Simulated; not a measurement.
**Course of a relaxation: ScGaC6N6**

The cell of ScGaC6N6 is invented: cyanide-bridged rock-salt net of two metals, 0 guest cations a cell (Fm-3m, No. 225). The dimensions are guesses.

```
Sc Ga C N
1.0
     0.00000    5.18600    5.18600
     5.18600    0.00000    5.18600
     5.18600    5.18600    0.00000
Sc Ga C N
1 1 6 6
Cartesian
  5.1860 5.1860 5.1860
  0.0000 0.0000 0.0000
  1.8960 5.1860 5.1860
  5.1860 1.8960 5.1860
  5.1860 5.1860 1.8960
  8.4760 5.1860 5.1860
  5.1860 8.4760 5.1860
  5.1860 5.1860 8.4760
  3.0660 5.1860 5.1860
  5.1860 3.0660 5.1860
  5.1860 5.1860 3.0660
  7.3060 5.1860 5.1860
  5.1860 7.3060 5.1860
  5.1860 5.1860 7.3060
```

Method: DFT PBE, scalar-relativistic, plane waves, PAW. Cutoff 420 eV, Gaussian smearing, Γ-centred meshes. Cell and atoms relax first on a coarse mesh and then on a converged one. In between, the cell is made exact in the group found at 0.06 Å. The steps can't lower the symmetry of their start. No spin polarisation.

Steps on the 4×4×4 mesh (14 atoms, 8 steps). The free energy counts from the last step; the plane-wave basis is renewed at times, which shifts energy and pressure.

| step | ΔF (meV/atom) | V (Å³/atom) | P (GPa) | largest force component (eV/Å) |
| --- | --- | --- | --- | --- |
| 1 | 201.5 | 19.93 | 11.21 | 4.429 |
| 2 | 42.7 | 22.18 | 3.23 | 1.325 |
| 3 | 17.4 | 23.07 | 0.99 | 0.243 |
| 4 | 15.6 | 23.42 | 0.09 | 0.067 |
| 5 | 15.6 | 23.47 | 0.01 | 0.006 |
| 6 | 1.0 | 23.47 | 0.80 | 0.006 |
| 7 | 0.7 | 23.81 | 0.07 | 0.014 |
| 8 | 0.0 | 23.81 | 0.08 | 0.015 |

The relaxed structure, after a last relaxation on the converged mesh:

```cif
data_structure
_symmetry_space_group_name_H-M 'P 1'
_symmetry_Int_Tables_number 1
_cell_length_a 7.7873
_cell_length_b 7.7873
_cell_length_c 7.7873
_cell_angle_alpha 60.000
_cell_angle_beta 60.000
_cell_angle_gamma 60.000
_cell_volume 333.93
loop_
_atom_site_label
_atom_site_type_symbol
_atom_site_fract_x
_atom_site_fract_y
_atom_site_fract_z
_atom_site_occupancy
Sc1 Sc 0.50000 0.50000 0.50000 1
Ga1 Ga 0.00000 0.00000 0.00000 1
C1 C 0.80554 0.19446 0.19446 1
C2 C 0.19446 0.80554 0.19446 1
C3 C 0.19446 0.19446 0.80554 1
C4 C 0.19446 0.80554 0.80554 1
C5 C 0.80554 0.19446 0.80554 1
C6 C 0.80554 0.80554 0.19446 1
N1 N 0.69969 0.30031 0.30031 1
N2 N 0.30031 0.69969 0.30031 1
N3 N 0.30031 0.30031 0.69969 1
N4 N 0.30031 0.69969 0.69969 1
N5 N 0.69969 0.30031 0.69969 1
N6 N 0.69969 0.69969 0.30031 1
```

The symmetry stays Fm-3m (No. 225). The volume per atom grows by 19.7 %, from 19.9 to 23.9 Å³. The shortest distance stays 1.17 Å (C–N). The energy falls by about 0.20 eV/atom (the start's value is from the coarse mesh). Sc has 6 N at 2.20 Å; Ga is surrounded by 6 C at 2.14 Å; C has 1 N at 1.17 Å and 1 Ga at 2.14 Å; N is surrounded by 1 C at 1.17 Å and 1 Sc at 2.20 Å.

| Quantity | Value |
| --- | --- |
| Volume per atom | 23.85 Å³ |
| Density | 1.35 g/cm³ |
| Energy over the elements | +0.103 eV/atom |
| Gap on the 4×4×4 mesh of the 14-atom cell | 3.71 eV |

The zero of energy is the elements' standard structures at the same level (N₂ as a molecule); no fitted shifts are applied.

The last run used Gaussian smearing of 0.02 eV. Kohn–Sham gaps at this level usually fall short of measured ones. The reference form of C is held partly by dispersion forces, which this level lacks. A structure relaxed within its symmetry needn't be a true minimum. In all, the 3 runs took 110 s on 1 thread of Intel(R) Xeon(R) Platinum 8259CL CPU @ 2.50GHz (Skylake/Cascade Lake), on a shared host.
